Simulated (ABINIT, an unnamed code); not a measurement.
Given: the input of a run of the unnamed code on PtS. Atoms were shifted at random by some hundredths of an Å from the given cell, which wasn't relaxed again for these runs. The cell comes from a database or a generator and needn't be the stable form of this composition.

Contents of input.yaml:

```yaml
crystal:
  lattice:
    - [3.52876128, 0.0, 0.0]
    - [-1.76438064, 3.05599692, 0.0]
    - [0.0, 0.0, 3.44389618]
  atoms:
    - { symbol: Pt, position: [0.009537, 0.003698, -0.01536] }
    - { symbol: S, position: [0.649473, 0.328914, 0.506118] }
hamiltonian:
  xc: pbe
  pseudopotentials: { kind: paw, paw: { folder: soft_1 } }
kpoints:
  mp_grid: { grid: [9, 9, 8] }
scf:
  occupations: { method: fermi_dirac, width: 0.05 }
output:
  forces: true
  stress: true
  eigenvalues: true
```

Potentials or basis: unnamed-code PAW soft_1.

Launch:

```bash
$ dft run input.yaml --threads 1 --pin off --max-ram 3584MiB --backend cpu --events-out ev --progress --plain --runs-dir out
```

Question: What does the same run look like in ABINIT 10.8.3 (patched build)? Potentials or basis there: JTH PAW PBE v2.0, cutoff 544 eV.

Answer: As run (cutoffs and basis follow the program's own potentials, and thresholds, step limits or extra output files can differ):

File run.abi:

```
# Pseudopotentials
pp_dirpath "./"
pseudos "Pt.GGA_PBE-JTH.xml, S.GGA_PBE-JTH.xml"

# Structure
acell 3.52876128 3.5287612866 3.44389618 Angstrom
rprim
     1.0000000000     0.0000000000     0.0000000000
    -0.4999999991     0.8660254043     0.0000000000
     0.0000000000     0.0000000000     1.0000000000
ntypat 2
znucl 78 16
natom 2
typat 1 2
xred
     0.0095370000     0.0036980000    -0.0153600000
     0.6494730000     0.3289140000     0.5061180000
chkprim 0
chksymtnons 0
tolsym 1.0e-6

# Plane-wave basis
ecut 20.0
pawecutdg 40.0
pawxcdev 0

# k points
kptopt 1
ngkpt 9 9 8
nshiftk 1
shiftk 0.0 0.0 0.0

# Exchange and correlation
ixc 11

# Bands and occupations
nband 12
occopt 3
tsmear 0.05 eV

# SCF cycle
nstep 100
tolvrs 1.0e-9

# Output
iomode 3
prtwf 0
prtden 0
prteig 0
prtebands 0
```

Potentials or basis: JTH PAW PBE v2.0.

The run is started by

```bash
$ abinit run.abi > log 2>&1
```

Both were run:

|  | unnamed code | ABINIT |
| --- | --- | --- |
| Pressure | -11.4 GPa | -11.5 GPa |
| Largest force | 0.418 eV/Å | 0.397 eV/Å |
| Energy over the undisturbed cell | -12.9 meV/atom | -12.4 meV/atom |

The unnamed code's pressure holds a Pulay term of +0.04 GPa for its cutoff of 420 eV, which the other run lacks.

The potentials hold 24 and 16 valence electrons a cell.

Where the unnamed code's input types no cutoff or centring, it takes its own default and a Γ-centred mesh.

The undisturbed cell isn't at this level's minimum, so the move can lower the energy.

The cell lies far from this level's equilibrium.

Pressure is positive in compression.

Wall time with 2 atoms in the input: PBE single point in the unnamed code, 13 s on one thread of Intel Xeon at 2.3 GHz. The hosts were shared with other jobs. The unnamed code was a development build.
